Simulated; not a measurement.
Computed with DFT PBE, scalar-relativistic, plane waves, PAW. Settings: cutoff 420 eV, Γ-centred meshes spaced at most about 0.3 Å⁻¹, and about 0.25 Å⁻¹ or finer for metals (2π included), Gaussian smearing. No spin polarisation.

These are static total energies at zero pressure.

Two forms of InGe₃S₂ were relaxed alike.

A.

Space group I4/mmm (No. 139). a = 5.543 Å, b = 5.543 Å, c = 9.631 Å, α = 90.00°, β = 90.00°, γ = 90.00°
| atom | site | symmetry | x | y | z |
| --- | --- | --- | --- | --- | --- |
| In | 2b | 4/mmm | 0.5000 | 0.5000 | 0.0000 |
| Ge | 4c | mmm. | 0.0000 | 0.5000 | 0.0000 |
| Ge | 2a | 4/mmm | 0.0000 | 0.0000 | 0.0000 |
| S | 4d | -4m2 | 0.0000 | 0.5000 | 0.2500 |

B.

Space group Cmmm (No. 65). a = 7.498 Å, b = 9.975 Å, c = 3.719 Å, α = 90.00°, β = 90.00°, γ = 90.00°
```json
{"atom": "In", "site": "2b", "symmetry": "mmm", "x": "0.5000", "y": "0.0000", "z": "0.0000"}
{"atom": "Ge", "site": "4i", "symmetry": "m2m", "x": "0.5000", "y": "0.2836", "z": "0.0000"}
{"atom": "Ge", "site": "2d", "symmetry": "mmm", "x": "0.0000", "y": "0.0000", "z": "0.5000"}
{"atom": "S", "site": "4f", "symmetry": "..2/m", "x": "0.2500", "y": "0.2500", "z": "0.5000"}
```

Task: Which would you expect to be lower, and how large is the difference?

Result: B is lower, by 150 meV/atom. A has space group I4/mmm (No. 139), 24.7 Å³/atom and no gap on its mesh; B has space group Cmmm (No. 65), 23.2 Å³/atom and no gap. Counting Ge or S atoms around In (for each partner element, those within 1.25 times its shortest distance or 1.15 times the sum of covalent radii, where it is the nearest in units of that sum or under 1.3), A has In 4 and B has In 2. The denser one is the lower, and pressure would at first widen the difference. Even the lower one lies +0.15 eV/atom against the reference forms of the elements (uncorrected), so neither is stable at this level. Both come from invented guesses. The lowest form computed isn't among them: it has space group P-3m1 (No. 164), 21.3 Å³/atom and lies 119 meV/atom below the best shown.

In I4/mmm, Cmmm an odd number of electrons in the primitive cell allows no gap without spin; a larger cell or a magnetic state could open one. Cells relaxed within their symmetry can be saddle points. Some types were kept out of the candidates beforehand, so the set may lack a known form.
